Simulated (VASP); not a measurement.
TiO: equation of state with r2SCAN

Crystal: TiO.

```
Ti O
1.0
     2.70834    0.00000    0.00000
     0.00000    2.70834    0.00000
     0.00000    0.00000    2.70834
Ti O
1 1
Direct
  0.00000 0.00000 0.00000
  0.50000 0.50000 0.50000
```

The cell comes from a database or a generator and needn't be the stable form of this composition.

```json
{"Program": "VASP 6.6.1", "Task": "equation of state", "Functional": "r2SCAN", "Potentials or basis": "VASP PAW PBE potentials, release 64 (Ti_sv, O)", "Cutoff": "520 eV", "k mesh": "10 × 10 × 10", "Occupations": "fermi-dirac, width 0.05 eV", "Spin": "no spin polarisation"}
```

```yaml
Equilibrium_volume: "9.11 Å³/atom (rough: see the caveat)"
Bulk_modulus: 248 GPa (rough)
```

Energy against volume, from the lowest point:
| volume (Å³/atom) | energy (meV/atom) |
| --- | --- |
| 9.337 | 0.00 |
| 9.536 | 10.04 |
| 9.734 | 25.27 |
| 9.933 | 45.13 |
| 10.132 | 69.11 |
| 10.330 | 96.74 |
| 10.529 | 127.59 |

All runs of the series together: 6.2 min on 1 thread of Intel(R) Xeon(R) Platinum 8375C CPU @ 2.90GHz (Ice Lake) (shared host).

Caveat: the minimum lies near or beyond the end of the volumes run; the PAW data sets were made with another functional, which shifts forces and pressure a little.
